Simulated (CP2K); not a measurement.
Crystal: GaF.

```
CELL_PARAMETERS angstrom
2.88766 0.00000 0.00000
0.00000 2.88766 0.00000
0.00000 0.00000 3.91613
ATOMIC_POSITIONS crystal
Ga 0.00000 0.00000 0.00000
F 0.50000 0.50000 0.50000
```

The cell was built by a generator and needn't be a form met in nature.

Base run:

- Program: CP2K 2026.2
- Functional: PBE
- Potentials or basis: POTENTIAL_UZH Ga GTH-PBE-q13, F GTH-PBE-q7; TZVP-MOLOPT-PBE-GTH basis
- Density cutoff: 14966 eV
- k mesh: 9 × 9 × 7
- Occupations: fermi-dirac, width 0.05 eV
- Spin: no spin polarisation

Its results: band gap on the k mesh 0.33 eV, indirect (least direct gap 1.56 eV); pressure -3.6 GPa.

Q: The run is repeated on the same cell with these changes: functional from PBE to LDA. What comes out?

A: Band gap on the k mesh 0.40 eV, indirect (least direct gap 1.54 eV); pressure -9.3 GPa.

LDA binds more tightly than PBE, so the same cell stands under less pressure.

Caveats: an odd mesh through Γ misses points on the zone boundary, where band edges often lie; the basis of atomic orbitals isn't converged, which shifts pressures, moduli and gaps; the potentials were made for another functional, which shifts forces and pressure (some runs).

Not every run made on this cell is shown here.

Wall times with 2 atoms in the input: LDA single point, 58 s; PBE single point, 64 s. They ran on one thread of Arm Neoverse V2. Launch command: `OMP_NUM_THREADS=1 cp2k.psmp -i gaf_scf.inp -o gaf_scf.out`. This isn't a like-for-like benchmark. The hosts were shared with other jobs, which can slow a run.
